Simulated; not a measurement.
Cd2SeS, ordered on the rocksalt lattice (R-3m) with 4 atoms a cell: a relaxation of cell and atoms (r2SCAN). The starting cell comes from a relaxation with PBE.

The input:
```yaml
crystal:
  lattice:
    - [1.9849125477, 1.1459897937, 6.4952489188]
    - [-1.9849125477, 1.1459897937, 6.4952489188]
    - [0.0, -2.2919795874, 6.4952489188]
  atoms:
    - { symbol: S, position: [1.0, 0.0, 0.0] }
    - { symbol: Se, position: [0.5, 0.5, 0.5] }
    - { symbol: Cd, position: [0.2532142734, 0.2532142734, 0.2532142734] }
    - { symbol: Cd, position: [0.7467857266, 0.7467857266, 0.7467857266] }
kpoints:
  mp_grid: { grid: [8, 8, 8] }
hamiltonian:
  xc: r2scan
scf:
  occupations: { method: fermi_dirac, width: 0.02 }
relax:
  f_tol: 0.005
  cell: {}
```

Run as `dft run input.yaml --threads 2 --pin off --max-ram 2211MiB --backend cpu --events-out ev --progress --plain --runs-dir out`.

The output, standing remarks left out:
```
Pseudopotential: S, paw, valence charge 6, recommended cutoff 500 eV (meta_gga)
Pseudopotential: Se, paw, valence charge 16, recommended cutoff 500 eV (meta_gga)
Pseudopotential: Cd, paw, valence charge 20, recommended cutoff 500 eV (meta_gga)
Functional definition: r2SCAN
Crystal: 4 atoms, lattice volume = 88.648 Å³
Basis set: ecut = 500 eV, 2297 PW (Γ), FFT grids on a1−a3, a2−a3, a3
Bands: 38, of which v1, the nominal top of the filled ones, is band 31 counted from 1 (30 counted from 0)
Symmetry: 12 space group operations
Space group: R-3m (ITA 166)
k-points: 65 of 512
SCF 1 converged in 7 iterations: F = -22923.036680 eV  dr2 = 1.66e-8
relax step 1: F+E_penalty+E_count = -22923.03668033 eV  max|allowed force component| = 3.949e-2 eV/Å  Δτ_max = 0.0000 Å  P = -1.816 GPa  Ω = 88.648 Å³
SCF 2 converged in 7 iterations: F = -22923.038208 eV  dr2 = 7.22e-8
relax step 2: F+E_penalty+E_count = -22923.03820848 eV  max|allowed force component| = 1.149e-1 eV/Å  Δτ_max = 0.0151 Å  P = +1.915 GPa  Ω = 84.413 Å³  (rejected)
SCF 3 converged in 10 iterations: F = -22923.050269 eV  dr2 = 9.49e-12
relax step 3: F+E_penalty+E_count = -22923.05026902 eV  max|allowed force component| = 1.323e-2 eV/Å  Δτ_max = 0.0024 Å  P = -0.211 GPa  Ω = 86.673 Å³
SCF 4 converged in 5 iterations: F = -22923.050535 eV  dr2 = 3.74e-8
relax step 4: F+E_penalty+E_count = -22923.05053490 eV  max|allowed force component| = 3.020e-3 eV/Å  Δτ_max = 0.0017 Å  P = +0.010 GPa  Ω = 86.423 Å³
SCF 5 converged in 6 iterations: F = -22923.049805 eV  dr2 = 4.29e-12
relax step 5: F+E_penalty+E_count = -22923.04980484 eV  max|allowed force component| = 3.070e-3 eV/Å  Δτ_max = 0.0000 Å  P = +0.001 GPa  Ω = 86.423 Å³  (SCF on a basis re-selected at this cell)
Free energy (F): -22923.049805 eV
Internal energy: -22923.049794 eV  (E = F + TS)
E sigma→0 (E₀):  -22923.049799 eV
Entropy (-TS):   -0.000011 eV (-0.003 meV/atom)
Fermi energy:    10.235618 eV
--- Per-component energies (eV) ---
  E_band       = -1287.595567
  E_kinetic    = 1237.065825
  E_local      = -9155.911283
  E_nonlocal   = -495.980700
  E_hartree    = 4349.454132
  E_xc         = -526.938528
  E_vxc        = -691.175206
  E_paw        = -10748.831019
  E_vpaw       = -923.965106
  E_vtau       = 43.462747
  E_ewald      = -7578.903949
  E_core_change = -3.004078
  E_smearing   = -0.000011
--- Forces (eV/Å), atoms counted from 1 ---
  atom   1  S       0.00000      0.00000      0.00000
  atom   2  Se      0.00000      0.00000      0.00000
  atom   3  Cd      0.00000      0.00000      0.00307
  atom   4  Cd      0.00000      0.00000    -0.00307
--- Stress (GPa, compression-positive) ---
        0.002283       0.000000       0.000000
        0.000000       0.002283       0.000000
        0.000000       0.000000      -0.001403
  P = ⅓ Tr σ = 0.0011 GPa (0.011 kbar)
--- Relaxed structure (4 steps of the walk, 3 accepted, 1 SCFs on fresh bases) ---
  F+E_penalty+E_count = -22923.04980484 eV   max|allowed force component| = 3.070e-3 eV/Å
  cell:  # Å, volume = 86.4228 Å³
    - [1.969478, 1.137079, 6.431842]
    - [-1.969478, 1.137079, 6.431842]
    - [0.000000, -2.274157, 6.431842]
  atoms:
    - { symbol: S, position: [1.000000, 0.000000, 0.000000] }
    - { symbol: Se, position: [0.500000, 0.500000, 0.500000] }
    - { symbol: Cd, position: [0.253003, 0.253003, 0.253003] }
    - { symbol: Cd, position: [0.746997, 0.746997, 0.746997] }
```

The walk took 4 steps and changed the volume by -2.5 %. The last SCF, on a fresh basis, lies 3.3 meV an atom below the first. Final cell: space group R-3m (No. 166), trigonal; a = 3.939 Å, c = 19.296 Å in the conventional setting, 21.61 Å³ an atom. S has 6 Cd at 2.75 Å; Se has 6 Cd at 2.82 Å; Cd has 3 S at 2.75 Å and 3 Se at 2.82 Å.

These are computed values for a spin-unpolarised cell that may be hypothetical; none is a measurement.

Wall time of the runs with 4 atoms in the input: PBE band structure, 21 s; PBE relaxation, 84 s; r2SCAN relaxation, 2.2 min. They ran on 2 threads (processor not recorded). Each time covers all that its run computed. The program was a development build.
